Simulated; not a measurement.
Ag: energy change per atom and pressure as volume scale varies

Plane-wave DFT, scalar-relativistic PAW made under PBE with cores redone for the functional, no dispersion; the given relaxed cell is scaled uniformly, energy at zero smearing counts from the unscaled cell, pressure at the given Fermi-Dirac smearing is positive in compression. The results are calculated, by an electronic-structure code.

The cell before it is scaled or strained (space group P6_3/mmc, No. 194):
```
CELL_PARAMETERS angstrom
2.94520 0.00000 0.00000
-1.47260 2.55060 0.00000
0.00000 0.00000 4.76930
ATOMIC_POSITIONS crystal
Ag 0.33333 0.66667 0.25000
Ag 0.66667 0.33333 0.75000
```

Settings of every row: spin polarised no; functional PBE; wave cutoff 420 eV; smearing width 0.1 eV; k mesh 14x14x8.

Atom starting moment: 0 on all atoms.

Limits: the cell comes from a prototype or a list of computed structures and needn't be the stable phase.

| row | volume scale | V (Å³/atom) | energy change per atom (meV) | pressure (GPa) |
| --- | --- | --- | --- | --- |
| 1 | 0.88 | 15.764 | 96.13 | 16.54 |
| 2 | 0.92 | 16.48 | 38.49 | 9.48 |
| 3 | 0.96 | 17.197 | 8.61 | 4.07 |
| 4 | 1.04 | 18.63 | 7.66 | -3.22 |
| 5 | 1.08 | 19.347 | ? | ? |
| 6 | 1.12 | 20.063 | 57.08 | -7.43 |

Question: what energy change per atom and pressure should row 5 give?

Worked fit of energy change per atom. Take u = (V_r/V)^(2/3) − 1 with V_r = 17.197 Å³ an atom, which is twice the finite (Eulerian) strain; such expansions in the strain, on which the Birch-Murnaghan equation of state is built, carry the rest volume and the bulk modulus. The shown rows have u = 0.05972, 0.0288, 0, -0.05196, -0.09766. Least squares give energy change per atom = 9.289 + 704.05 × u + 12297.2 × u² meV; a straight line predicts inner rows, each left out in turn, worse (root mean square 35 against 2.3 meV). The rows lie off it by 0.94, -1.28, -0.68, 1.75, -0.74 (root mean square 1.1 meV). The withheld row has u = -0.07553, so the fit gives 9.289 + 704.05 × (-0.07553) + 12297.2 × (-0.07553)² = 26.26 meV.

The calculation gave 27.69 meV. The fit lies 1.43 meV (5.2 % of the value, 1.6 % of the column's range) below it; its largest miss of a shown row is 1.75 meV.

Worked fit of pressure. Take u = (V_r/V)^(2/3) − 1 with V_r = 17.197 Å³ an atom, which is twice the finite (Eulerian) strain; such expansions in the strain, on which the Birch-Murnaghan equation of state is built, carry the rest volume and the bulk modulus. The shown rows have u = 0.05972, 0.0288, 0, -0.05196, -0.09766. Least squares give pressure = 4.117 + 173.05 × u + 566.7 × u² GPa; a straight line predicts inner rows, each left out in turn, worse (root mean square 1.6 against 0.16 GPa). The rows lie off it by 0.07, -0.09, -0.05, 0.12, -0.05 (root mean square 0.08 GPa). The withheld row has u = -0.07553, so the fit gives 4.117 + 173.05 × (-0.07553) + 566.7 × (-0.07553)² = -5.72 GPa.

The calculation gave -5.62 GPa. The fit lies 0.10 GPa (1.8 % of the value, 0.42 % of the column's range) below it; its largest miss of a shown row is 0.12 GPa.

Run times: 7 timed runs behind this (PBE equation of state; inputs of 2 atoms) took 5.2 to 9.2 s of wall time each (median 6.4 s), on one thread of Intel Xeon Platinum 8259CL (Skylake/Cascade Lake). Launch command: `dft run input.yaml --threads 1 --pin off --max-ram 3584MiB --backend cpu --events-out ev --progress --plain --runs-dir out`. The hosts were shared with other jobs. The program was a development build.
